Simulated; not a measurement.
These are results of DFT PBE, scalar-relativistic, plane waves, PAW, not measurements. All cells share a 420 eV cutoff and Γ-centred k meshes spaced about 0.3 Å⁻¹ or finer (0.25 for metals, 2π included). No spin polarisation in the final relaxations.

These are static total energies at zero pressure. All come from trial cells, and lower structures may exist.

Task: These unrelaxed guesses for Ir₄W are each relaxed within their symmetry. Order them by the energy at which they end, lowest first.
A.

```
CELL_PARAMETERS angstrom
4.42551 0.00000 0.00000
-2.21275 3.83260 0.00000
0.00000 0.00000 4.34334
ATOMIC_POSITIONS crystal
Ir 0.33333 0.66667 0.77335
Ir 0.33333 0.66667 0.22665
Ir 0.66667 0.33333 0.22665
Ir 0.66667 0.33333 0.77335
W 0.00000 0.00000 0.00000
```

B.

```
CELL_PARAMETERS angstrom
2.35879 -3.16585 0.00000
2.35879 3.16585 0.00000
0.00000 0.00000 5.46113
ATOMIC_POSITIONS crystal
Ir 0.00000 0.50000 0.27405
Ir 0.50000 0.00000 0.72595
Ir 0.00000 0.50000 0.72595
Ir 0.50000 0.00000 0.27405
W 0.00000 0.00000 0.50000
```

C.

```
CELL_PARAMETERS angstrom
5.12220 0.00000 0.00000
0.00000 5.12220 0.00000
0.00000 0.00000 3.06301
ATOMIC_POSITIONS crystal
Ir 0.22164 0.22164 0.50000
Ir 0.77836 0.77836 0.50000
Ir 0.77836 0.22164 0.50000
Ir 0.22164 0.77836 0.50000
W 0.00000 0.00000 0.00000
```

D.

```
CELL_PARAMETERS angstrom
3.79065 0.00000 0.00000
0.00000 3.79065 0.00000
0.00000 0.00000 6.08503
ATOMIC_POSITIONS crystal
Ir 0.00000 0.00000 0.14999
Ir 0.00000 0.00000 0.85001
Ir 0.50000 0.50000 0.73817
Ir 0.50000 0.50000 0.26183
W 0.00000 0.00000 0.50000
```

Result: C (ends in P4/mmm, 0 meV/atom), A (ends in P6/mmm, 59 meV/atom), B (ends in P4/mmm, 89 meV/atom), D (ends in P4/mmm, 101 meV/atom). Even the lowest end lies +0.46 eV/atom against the elements.

The k mesh leaves some 4 meV/atom of noise in the energy of each metallic cell. Spin–orbit coupling, which can matter for Ir and W, is left out. Cells relaxed within their symmetry can be saddle points. Some candidate types were left out of the draw beforehand, so a known form may be missing.

Timing: 8 of the runs behind this (PBE cell relaxation; inputs of 5 atoms) needed 16 to 73 s of wall time each (median 43 s), on one thread of Intel Xeon Platinum 8375C (Ice Lake). Launch command: `dft run input.yaml --threads 1 --pin off --max-ram 2560MiB --backend cpu --events-out ev --progress --plain --runs-dir out`. The hosts were shared, and the program was a development build.
